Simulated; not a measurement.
# Strain and the gap of CuYS2 (ordering on rocksalt)

CuYS2 as one 4-atom ordering (R-3m) on the rocksalt lattice, relaxed with r2SCAN. The symmetry is R-3m (No. 166, trigonal); conventional cell a = 3.896 Å, c = 17.355 Å, 19.02 Å³ an atom. Cu is surrounded by 6 S at 2.62 Å; Y is surrounded by 6 S at 2.73 Å; S is surrounded by 3 Cu at 2.62 Å and 3 Y at 2.73 Å.

The axes x, y and z are those of this cell:
```
Cu Y S
1.0
     1.94825    1.12482    5.78512
    -1.94825    1.12482    5.78512
     0.00000   -2.24964    5.78512
Cu Y S
1 1 2
Direct
  0.00000 0.00000 0.00000
  0.50000 0.50000 0.50000
  0.25566 0.25566 0.25566
  0.74434 0.74434 0.74434
```

Unstrained: The PBE gap is indirect, 1.206 eV (T to F), below the direct gap of 1.581 eV at F. The r2SCAN gap is indirect, 1.439 eV (T to F), below the direct gap of 1.776 eV at F. The HSE06 gap is indirect, 2.281 eV (T to F), below the direct gap of 2.822 eV at F. Meshes: PBE 8×8×8, r2SCAN 8×8×8, HSE06 6×6×6. Strains are changes of length per length. After each strain the atoms were relaxed again with r2SCAN in this cell and within any symmetry left, so distortions that break it or need a larger cell weren't tested; points keep the names that they have in the unstrained zone. All values are calculated for a non-magnetic cell, which may be hypothetical.

Changes of the least gap in eV (an overlap counts as a negative gap):

| strain | volume change (%) | space group | PBE | r2SCAN | HSE06 | energy rise, r2SCAN (meV/atom) |
| --- | --- | --- | --- | --- | --- | --- |
| uniaxial +1.5 % along x | +1.5 | C2/m | +0.014 | +0.014 | +0.023 | 1.7 |
| isotropic +1.5 % on every length | +4.6 | R-3m | +0.097 | +0.098 | +0.139 | 9.3 |
| epitaxial +2.0 % in the xy plane, free normal strain -1.83 % | +2.1 | R-3m | +0.156 | +0.158 | +0.186 | 7.1 |

Uniaxial +1.5 % along x, other directions held. HSE06: the gap goes from 2.281 to 2.304 eV (+0.023 eV). Stress change with r2SCAN, compression positive: xx -1.87, yy -1.06, zz -0.74, yz +0.44 GPa.

Isotropic +1.5 % on every length. HSE06: the gap goes from 2.281 to 2.419 eV (+0.139 eV). Stress change with r2SCAN, compression positive: xx -3.46, yy -3.46, zz -2.91 GPa. For HSE06, dE_g/d ln V = 3.1 eV over this step.

Epitaxial +2.0 % in the xy plane, free normal strain -1.83 %. HSE06: the gap goes from 2.281 to 2.467 eV (+0.186 eV). Stress change with r2SCAN, compression positive: xx -2.95, yy -2.95, zz +0.02 GPa.

Spin-orbit coupling is left out.

Wall-clock times with 4 atoms in the input: PBE single point (4 runs), 2.1 to 4.4 s each; r2SCAN single point (4 runs), 5.5 to 13 s each; HSE06 single point (4 runs), 1.9 to 2.5 min each. They ran on 4 threads of Arm Neoverse V2. Launch command: `dft run input.yaml --threads 4 --pin off --max-ram 4608MiB --backend cpu --events-out ev --progress --plain --runs-dir out`. The times give a sense of scale, and aren't a controlled comparison. The hosts were shared, and the program was a development build.
